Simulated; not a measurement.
A free-standing Janus 2H monolayer of HfSSe, relaxed with r2SCAN: 4 runs in a PAW code, each a calculation of independent-particle optics. The sheet's in-plane cell has a = 3.605 Å, b = 3.605 Å (γ = 120.0°), and its outermost atoms lie 3.21 Å apart along the normal. Around Hf lie 3 S at 2.56 Å and 3 Se at 2.70 Å; around S lie 3 Hf at 2.56 Å; around Se lie 3 Hf at 2.70 Å. Simulation only: spin-unpolarised, and no claim that this is the phase found in nature.

```
Hf S Se
1.0
     3.60462    0.00000    0.00000
    -1.80231    3.12169    0.00000
     0.00000    0.00000   31.12699
Hf S Se
1 1 1
Direct
  0.33333 0.66667 0.29148
  0.66667 0.33333 0.33959
  0.66667 0.33333 0.23634
```
The sheet repeats along a and b alone.

On meshes this coarse, single peaks can be features of the mesh. No local fields, no excitons; the zone sum runs over the cells of the mesh, and ε∞ includes the bands left out of the spectrum. Up to four peaks are listed, those above 15 % of the tallest and inside the complete range; the four can differ from row to row. Rows marked drawn have settings drawn at random (some not listed).

```csv
functional,k mesh,broadening (eV),scissors (eV),range (eV),settings,direct gap on the mesh before scissors (eV),ε∞ xx,ε∞ yy,ε∞ zz,complete up to (eV),tallest peaks of mean ε₂ (eV)
PBE,6×6×1,0.1,0.00,0–12,chosen,1.30,3.01,3.01,2.47,12.0,1.45 4.05 4.25 6.20
r2SCAN,6×6×1,0.1,0.00,0–12,chosen,1.63,2.60,2.60,2.28,12.0,1.80 4.45 5.25 7.45
PBE,6×6×1,0.1,0.82 (to HSE06),0–12,chosen,1.30,2.60,2.60,2.22,12.0,2.30 4.85 5.05 7.00
PBE,6×6×1,0.05,0.30,0.5–20,drawn,1.30,2.83,2.83,2.36,20.0,1.80 4.60 5.20 6.60
```

A sheet's ε refers to the whole height of the cell: ε − 1 falls as one over that height, zz lacks the depolarisation, and means are over the plane.

The fundamental gap is indirect (1.04 eV with PBE on 6×6×1); the table holds the direct one.

No spin-orbit coupling is included; it can move band edges with weight on the heavy atoms by tenths of an eV.

Time and hardware: 4 timed runs behind this (inputs of 3 atoms) needed 30 to 63 s of wall time each, on 2 threads of AMD EPYC 7R13 (Zen 3). Launch command: `dft run input.yaml --threads 2 --pin off --max-ram 29491MiB --backend cpu --events-out ev --progress --plain --runs-dir out`. The hosts were shared with other jobs. The program was a development build.
